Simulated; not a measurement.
# Orderings of Al3VN4 on the rock salt lattice

All numbers below come from DFT PBE, scalar-relativistic, plane waves, PAW. All cells share a 420 eV cutoff and Γ-centred k meshes spaced at most about 0.3 Å⁻¹ (about 0.25 or finer for metals, 2π included). Spin is collinear.

These are static total energies at zero pressure. Each row is a relaxed arrangement of Al and V on shared sites of the rock salt type. The column n gives the unlike atoms among the 12 nearest shared sites, averaged over those sites; energies count from the lowest row.

| row | space group | source | atoms | n (of 12) | V (Å³/atom) | gap on mesh (eV) | moments | ΔE (meV/atom) |
| --- | --- | --- | --- | --- | --- | --- | --- | --- |
| 1 | P4/mmm (No. 123) | invented | 8 | 4.00 | 8.60 | 0 | parallel, 0.7 μB | 0.0 |
| 2 | Cmmm (No. 65) | invented | 8 | 5.00 | 8.67 | 0 | parallel, 1.3 μB | ? |
| 3 | Pm-3m (No. 221) | invented | 8 | 6.00 | 8.65 | 0 | parallel, 1.0 μB | 45.5 |

The cell of row 2:

```
CELL_PARAMETERS angstrom
2.91197 -4.13751 0.00000
2.91197 4.13751 0.00000
0.00000 0.00000 2.87814
ATOMIC_POSITIONS crystal
Al 0.00000 0.50000 0.00000
Al 0.50000 0.50000 0.50000
Al 0.50000 0.00000 0.00000
V 0.00000 0.00000 0.50000
N 0.74148 0.74148 0.00000
N 0.74524 0.25476 0.50000
N 0.25476 0.74524 0.50000
N 0.25852 0.25852 0.00000
```

Problem. Take rows 1 and 3 to fix a model with nearest pairs alone, and estimate the missing value.

Solution. The slope is (45.5 − 0.0)/(6.00 − 4.00) = 22.8 meV/atom for each unlike neighbour. At n = 5.00 that gives 0.0 + (22.8) × (5.00 − 4.00) = 22.8 meV/atom. The computed value is 22.2 meV/atom, so the model is off by +0.6. For this one row the model comes near; strain from unlike sizes and farther pairs are left out.

For metals, differences of a few meV/atom aren't resolved. The magnetic state reached may not be the lowest. The one arrangement computed on the tungsten carbide type lies 0.36 eV/atom higher than the lowest row. Only small cells were tried; in real samples the shared sites are often disordered. Some types were kept out of the candidates beforehand, so the set may lack a known form.

Cost: 4 of the runs behind this (PBE cell relaxation; inputs of 8 atoms) took 39 s to 3.8 min of wall time each, on one thread of Intel Xeon Platinum 8259CL (Skylake/Cascade Lake). Launch command: `dft run input.yaml --threads 1 --pin off --max-ram 2560MiB --backend cpu --events-out ev --progress --plain --runs-dir out`. The hosts were shared with other jobs. The program was a development build.
